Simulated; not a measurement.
This is a relaxation of cell and atoms with the program on a 12-atom cell of Hf3SiO8 built on the anatase structure (relaxed group Cm); the level of theory is r2SCAN. It starts from the PBE minimum.

```yaml
crystal:
  lattice:
    - [5.4765665411, -1.9750741204, 0.0837958973]
    - [5.4765665411, 1.9750741204, 0.0837958973]
    - [-2.8217166299, 0.0, 7.1528386204]
  atoms:
    - { symbol: Hf, position: [-0.0217012274, -0.0217012274, -0.012993634] }
    - { symbol: Hf, position: [0.2576551178, 0.2576551178, 0.3696085859] }
    - { symbol: O, position: [0.4636128134, 0.4636128134, 0.4761377002] }
    - { symbol: O, position: [0.2206060793, 0.2206060793, 0.0921616002] }
    - { symbol: O, position: [0.0529362307, 0.0529362307, 0.268312053] }
    - { symbol: O, position: [0.803851203, 0.803851203, 0.412078294] }
    - { symbol: Hf, position: [0.0107688076, 0.0107688076, 0.5078313623] }
    - { symbol: Si, position: [0.2408544334, 0.2408544334, 0.8743195797] }
    - { symbol: O, position: [0.416341823, 0.416341823, 0.9558303855] }
    - { symbol: O, position: [0.2164334663, 0.2164334663, 0.6283735748] }
    - { symbol: O, position: [0.0634560625, 0.0634560625, 0.790334613] }
    - { symbol: O, position: [0.7751851902, 0.7751851902, 0.8880058854] }
kpoints:
  mp_grid: { grid: [6, 6, 4] }
hamiltonian:
  xc: r2scan
scf:
  occupations: { method: fermi_dirac, width: 0.02 }
relax:
  f_tol: 0.005
  cell: {}
```

The trajectory has 8 recorded frames, each with positions in Å and forces in eV/Å. Some frames, the last among them, repeat a geometry solved again on a basis re-selected at its cell; pressure is positive in compression.

Step 1: energy 0.0 meV/atom from step 1, largest force component 0.154 eV/Å, pressure -5.08 GPa
```xyz
12
Lattice="5.4766 -1.9751 0.0838 5.4766 1.9751 0.0838 -2.8217 0.0000 7.1528" Properties=species:S:1:pos:R:3:forces:R:3 pbc="T T T"
Hf   -0.2010    0.0000   -0.0966   -0.0810    0.0000   -0.0552
Hf    1.7792    0.0000    2.6869    0.0350    0.0000   -0.0035
O     3.7345    0.0000    3.4834   -0.0748    0.0000   -0.0170
O     2.1563    0.0000    0.6962    0.0474    0.0000   -0.1073
O    -0.1773    0.0000    1.9281    0.0538    0.0000    0.0271
O     7.6419    0.0000    3.0822    0.0834    0.0000   -0.0135
Hf   -1.3150    0.0000    3.6342    0.0203    0.0000    0.0540
Si    0.1710    0.0000    6.2942    0.0209    0.0000    0.0313
O     1.8632    0.0000    6.9067   -0.1543    0.0000   -0.0505
O     0.5975    0.0000    4.5309   -0.1455    0.0000    0.0839
O    -1.5351    0.0000    5.6638    0.1161    0.0000    0.0151
O     5.9850    0.0000    6.4817    0.0788    0.0000    0.0355
```

Step 2: energy -4.9 meV/atom from step 1, largest force component 0.287 eV/Å, pressure -0.03 GPa
```xyz
12
Lattice="5.4165 -1.9616 0.0767 5.4165 1.9616 0.0767 -2.7993 0.0000 7.1036" Properties=species:S:1:pos:R:3:forces:R:3 pbc="T T T"
Hf   -0.1978    0.0000   -0.0953    0.1178    0.0000    0.0337
Hf    1.7562    0.0000    2.6667   -0.0177    0.0000    0.0512
O     3.6955    0.0000    3.4549    0.0195    0.0000   -0.0074
O     2.1274    0.0000    0.6907    0.1313    0.0000   -0.2866
O    -0.1821    0.0000    1.9133   -0.0340    0.0000    0.0003
O     7.5492    0.0000    3.0504   -0.0083    0.0000   -0.0085
Hf   -1.3040    0.0000    3.6089   -0.0303    0.0000    0.0052
Si    0.1630    0.0000    6.2478   -0.0023    0.0000    0.0057
O     1.8461    0.0000    6.8597   -0.2553    0.0000   -0.0853
O     0.5938    0.0000    4.4946   -0.0012    0.0000    0.2628
O    -1.5334    0.0000    5.6182    0.2336    0.0000    0.0824
O     5.9065    0.0000    6.4248   -0.1535    0.0000   -0.0535
```

Problem. Estimate where the relaxation ends.

Solution.
Step 3: energy -5.4 meV/atom from step 1, largest force component 0.080 eV/Å, pressure -0.06 GPa
```xyz
12
Lattice="5.4190 -1.9599 0.0776 5.4190 1.9599 0.0776 -2.7994 0.0000 7.1047" Properties=species:S:1:pos:R:3:forces:R:3 pbc="T T T"
Hf   -0.1974    0.0000   -0.0967    0.0336    0.0000    0.0057
Hf    1.7563    0.0000    2.6666    0.0037    0.0000   -0.0049
O     3.6976    0.0000    3.4546    0.0110    0.0000    0.0010
O     2.1315    0.0000    0.6859    0.0302    0.0000   -0.0266
O    -0.1837    0.0000    1.9132    0.0196    0.0000   -0.0002
O     7.5556    0.0000    3.0525   -0.0202    0.0000   -0.0015
Hf   -1.3021    0.0000    3.6121   -0.0192    0.0000    0.0199
Si    0.1639    0.0000    6.2492   -0.0059    0.0000   -0.0056
O     1.8393    0.0000    6.8593   -0.0801    0.0000   -0.0279
O     0.5970    0.0000    4.5032    0.0076    0.0000    0.0495
O    -1.5258    0.0000    5.6226    0.0588    0.0000    0.0073
O     5.9050    0.0000    6.4255   -0.0395    0.0000   -0.0169
```

Step 4: energy -5.4 meV/atom from step 1, largest force component 0.018 eV/Å, pressure 0.00 GPa
```xyz
12
Lattice="5.4180 -1.9593 0.0788 5.4180 1.9593 0.0788 -2.7973 0.0000 7.1045" Properties=species:S:1:pos:R:3:forces:R:3 pbc="T T T"
Hf   -0.1979    0.0000   -0.0973   -0.0043    0.0000    0.0108
Hf    1.7579    0.0000    2.6672   -0.0151    0.0000   -0.0181
O     3.6994    0.0000    3.4556    0.0030    0.0000   -0.0027
O     2.1323    0.0000    0.6858    0.0048    0.0000    0.0101
O    -0.1815    0.0000    1.9133   -0.0009    0.0000   -0.0054
O     7.5541    0.0000    3.0560    0.0015    0.0000    0.0034
Hf   -1.3005    0.0000    3.6131    0.0081    0.0000    0.0073
Si    0.1642    0.0000    6.2491    0.0037    0.0000   -0.0069
O     1.8360    0.0000    6.8582    0.0016    0.0000    0.0016
O     0.5990    0.0000    4.5053   -0.0021    0.0000   -0.0063
O    -1.5226    0.0000    5.6232    0.0019    0.0000    0.0051
O     5.9024    0.0000    6.4257   -0.0023    0.0000    0.0011
```

Step 5: energy -5.4 meV/atom from step 1, largest force component 0.015 eV/Å, pressure 0.00 GPa
```xyz
12
Lattice="5.4177 -1.9594 0.0780 5.4177 1.9594 0.0780 -2.7982 0.0000 7.1049" Properties=species:S:1:pos:R:3:forces:R:3 pbc="T T T"
Hf   -0.1976    0.0000   -0.0969   -0.0068    0.0000   -0.0005
Hf    1.7567    0.0000    2.6662   -0.0002    0.0000   -0.0080
O     3.6985    0.0000    3.4545    0.0034    0.0000   -0.0001
O     2.1331    0.0000    0.6855   -0.0018    0.0000    0.0153
O    -0.1827    0.0000    1.9134    0.0055    0.0000   -0.0096
O     7.5527    0.0000    3.0549   -0.0009    0.0000    0.0019
Hf   -1.3012    0.0000    3.6137    0.0004    0.0000    0.0057
Si    0.1638    0.0000    6.2488   -0.0003    0.0000   -0.0077
O     1.8354    0.0000    6.8578    0.0025    0.0000    0.0015
O     0.5984    0.0000    4.5049   -0.0046    0.0000    0.0006
O    -1.5231    0.0000    5.6239    0.0007    0.0000   -0.0009
O     5.9012    0.0000    6.4246    0.0019    0.0000    0.0017
```

Step 6: energy -5.4 meV/atom from step 1, largest force component 0.006 eV/Å, pressure 0.00 GPa
```xyz
12
Lattice="5.4173 -1.9594 0.0780 5.4173 1.9594 0.0780 -2.7980 0.0000 7.1054" Properties=species:S:1:pos:R:3:forces:R:3 pbc="T T T"
Hf   -0.1978    0.0000   -0.0969   -0.0034    0.0000    0.0000
Hf    1.7565    0.0000    2.6662    0.0049    0.0000   -0.0058
O     3.6986    0.0000    3.4545    0.0021    0.0000    0.0002
O     2.1331    0.0000    0.6859    0.0001    0.0000    0.0053
O    -0.1828    0.0000    1.9132    0.0022    0.0000   -0.0024
O     7.5519    0.0000    3.0555   -0.0009    0.0000    0.0017
Hf   -1.3009    0.0000    3.6141   -0.0025    0.0000    0.0021
Si    0.1638    0.0000    6.2492   -0.0030    0.0000   -0.0039
O     1.8353    0.0000    6.8583    0.0008    0.0000    0.0001
O     0.5983    0.0000    4.5052   -0.0027    0.0000    0.0015
O    -1.5230    0.0000    5.6244    0.0004    0.0000    0.0003
O     5.9005    0.0000    6.4251    0.0019    0.0000    0.0010
```

Step 7: energy -5.4 meV/atom from step 1, largest force component 0.004 eV/Å, pressure 0.00 GPa
```xyz
12
Lattice="5.4178 -1.9593 0.0780 5.4178 1.9593 0.0780 -2.7983 0.0000 7.1052" Properties=species:S:1:pos:R:3:forces:R:3 pbc="T T T"
Hf   -0.1987    0.0000   -0.0970   -0.0020    0.0000   -0.0002
Hf    1.7573    0.0000    2.6656   -0.0022    0.0000    0.0035
O     3.6996    0.0000    3.4535   -0.0006    0.0000   -0.0015
O     2.1342    0.0000    0.6861   -0.0013    0.0000    0.0011
O    -0.1822    0.0000    1.9130   -0.0006    0.0000   -0.0013
O     7.5524    0.0000    3.0568   -0.0003    0.0000   -0.0012
Hf   -1.3008    0.0000    3.6140    0.0026    0.0000    0.0008
Si    0.1632    0.0000    6.2488    0.0039    0.0000   -0.0043
O     1.8349    0.0000    6.8578    0.0020    0.0000    0.0005
O     0.5979    0.0000    4.5053   -0.0033    0.0000    0.0003
O    -1.5237    0.0000    5.6244    0.0028    0.0000    0.0017
O     5.9006    0.0000    6.4249   -0.0010    0.0000    0.0005
```

Step 8: energy -5.3 meV/atom from step 1, largest force component 0.004 eV/Å, pressure +0.01 GPa
```xyz
12
Lattice="5.4178 -1.9593 0.0780 5.4178 1.9593 0.0780 -2.7983 0.0000 7.1052" Properties=species:S:1:pos:R:3:forces:R:3 pbc="T T T"
Hf   -0.1987    0.0000   -0.0970   -0.0020    0.0000   -0.0002
Hf    1.7573    0.0000    2.6656   -0.0023    0.0000    0.0035
O     3.6996    0.0000    3.4535   -0.0006    0.0000   -0.0015
O     2.1342    0.0000    0.6861   -0.0012    0.0000    0.0013
O    -0.1822    0.0000    1.9130   -0.0006    0.0000   -0.0013
O     7.5524    0.0000    3.0568   -0.0003    0.0000   -0.0011
Hf   -1.3008    0.0000    3.6140    0.0025    0.0000    0.0008
Si    0.1632    0.0000    6.2488    0.0039    0.0000   -0.0043
O     1.8349    0.0000    6.8578    0.0022    0.0000    0.0006
O     0.5979    0.0000    4.5053   -0.0032    0.0000    0.0002
O    -1.5237    0.0000    5.6244    0.0026    0.0000    0.0016
O     5.9006    0.0000    6.4249   -0.0012    0.0000    0.0005
```

The walk took 7 steps, besides SCFs solved again on a fresh basis, and changed the volume by -2.6 %. The last SCF, on a fresh basis, lies 5.3 meV an atom below the first. Final cell: space group Cm (No. 8), monoclinic; conventional cell a = 10.837 Å, b = 3.919 Å, c = 7.636 Å, β = 110.7°, 12.64 Å³ an atom. Around Hf lie 6 O at 2.01–2.46 Å; around Hf lie 6 O at 2.01–2.17 Å; around O lie 3 Hf at 2.02–2.10 Å; around O lie 1 Si at 1.75 Å and 2 Hf at 2.01–2.46 Å; around O lie 3 Hf at 2.01–2.08 Å; around O lie 3 Hf at 2.02–2.11 Å; around Hf lie 6 O at 2.02–2.11 Å; around Si lie 6 O at 1.75–1.99 Å (further sites aren't listed).

Problem. It ran on 1 × NVIDIA H100 80GB HBM3 with 2 threads of AMD EPYC 7R13 Processor (Zen 3), on a shared host, load about 0.7 per core. About how long did it take, and what peak of host memory did it reach?

Solution. About 46 s, with a peak of 1.3 GiB.

Spin-unpolarised throughout. Whether this structure exists isn't addressed.
